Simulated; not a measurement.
**Na3Sb: reading a single point**

```xyz
8
Lattice="5.4018 0.0000 0.0000 -2.7009 4.6781 0.0000 0.0000 0.0000 9.5731" Properties=species:S:1:pos:R:3 pbc="T T T"
Sb   -0.0003    3.1189    2.3933
Sb    2.7006    1.5592    7.1798
Na    0.0000    0.0000    2.3933
Na    0.0000    0.0000    7.1798
Na   -0.0003    3.1189    5.5811
Na    2.7006    1.5592    0.7946
Na   -0.0003    3.1189    8.7785
Na    2.7009    1.5597    3.9920
```

Level: r2SCAN, no spin polarisation; 500 eV; 6×6×3 Γ-centred mesh; fermi-dirac occupations (width 0.1 eV); the program, fixed geometry.

- Stress: The pressure is -0.7 GPa (compression positive), so with the atoms held at these fractions the cell would first shrink.
- Formation energy: -0.57 eV an atom against the elements' usual phases (free molecules for gases, crystals otherwise, with no correction for O₂ or N₂), so it is bound against them; other compounds may still compete. Relaxing would lower it.
- Contacts: Sb–Na at 3.12 Å: least valence density 0.09 e/Å³ and ELF 0.05 there, a closed-shell (ionic or weak) contact. Na–Na at 3.20 Å: least valence density 0.02 e/Å³ and ELF 0.04 there, so no covalent bond. These are pseudo-fields; inside the PAW spheres they differ from the all-electron ones.
- Band edges: Within 0.7 eV of the edges, the states project mainly on Sb p (93 %) below the gap and on Na s (54 %), Sb s (27 %) and Sb p (14 %) above it.
- Electronic structure: The gap is 0.89 eV, direct at the points sampled. A semilocal functional usually gives too small a gap.
- Forces: Nearly at rest: the largest force is 0.012 eV/Å.
- Charges: Bader charges in e: Na +0.78, Sb -2.35. In the mean Na gives up most and Sb takes most.

Origin: a known structure type with other elements, at an estimated volume, so it need not be a known compound. Caveats: no spin-orbit coupling, which can shift this gap by tenths of an eV.

The run behind this (8 atoms in its input) took 1.8 min on one thread (processor not recorded). The program was a development build.
